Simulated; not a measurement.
Trial structure of FeCo, not yet relaxed:

```xyz
2
Lattice="2.4637 0.0000 0.0000 -1.2318 2.1336 0.0000 0.0000 0.0000 4.1458" Properties=species:S:1:pos:R:3 pbc="T T T"
Fe    1.2318    0.7112    0.0000
Co    0.0000    1.4224    2.0729
```

All numbers below come from DFT PBE, scalar-relativistic, plane waves, PAW. Settings: cutoff 420 eV, Γ-centred mesh 12×12×4 on the computed 2-atom cell, Gaussian smearing of 0.10 eV; collinear spin from starting moments 4.0 3.0 μB.

Energies over the elements count from the elements' standard structures at the same level, with no fitted energy shifts.

Q: How far from equilibrium is it?

A: The pressure is 6.1 GPa (the mean over three directions, positive in compression), the largest force is 0.00 eV/Å (symmetry fixes the atoms), and the energy is +0.12 eV/atom against the elements. The shortest distance is 2.46 Å.

Q: How much does it gain on relaxing, and where does it end?

A: Relaxing gains under 0.1 eV/atom (the start's value is from the coarse mesh, so the gain is rough) in 10 ionic steps and ends at +0.11 eV/atom on the finer mesh. The symmetry stays P-6m2 (No. 187). The volume per atom grows by 4.3 %, from 10.9 to 11.4 Å³. The shortest distance goes from 2.46 Å (Co–Co and Fe–Fe) to 2.50 Å (Co–Co and Fe–Fe). Conventional cell: a = 2.498 Å, c = 4.206 Å. Fe has 6 Fe at 2.50 Å and 6 Co at 2.55 Å; Co has 6 Co at 2.50 Å and 6 Fe at 2.55 Å.

The last run used collinear spin, a 24×24×14 mesh (in the run's order of axes) for its 2-atom cell and Gaussian smearing of 0.10 eV. Another magnetic order may lie lower. The relaxation can't lower the symmetry of the start. Symmetry constrained the relaxation, so the result can be a saddle point. Another cell of FeCo relaxed alike, in R-3m, lies 54 meV/atom lower, so this cell isn't the stable form at this level.

Wall time of the runs with 2 atoms in the input, where recorded: PBE single point, 37 s; PBE cell relaxation (3 runs), 1.9 to 24 min each. They ran on one thread of Intel Xeon at 2.5 GHz (Skylake/Cascade Lake). Launch command: `dft run input.yaml --threads 1 --pin off --max-ram 2560MiB --backend cpu --events-out ev --progress --plain --runs-dir out`. The times give a sense of scale, and aren't a controlled comparison. The hosts were shared with other jobs. The program was a development build.
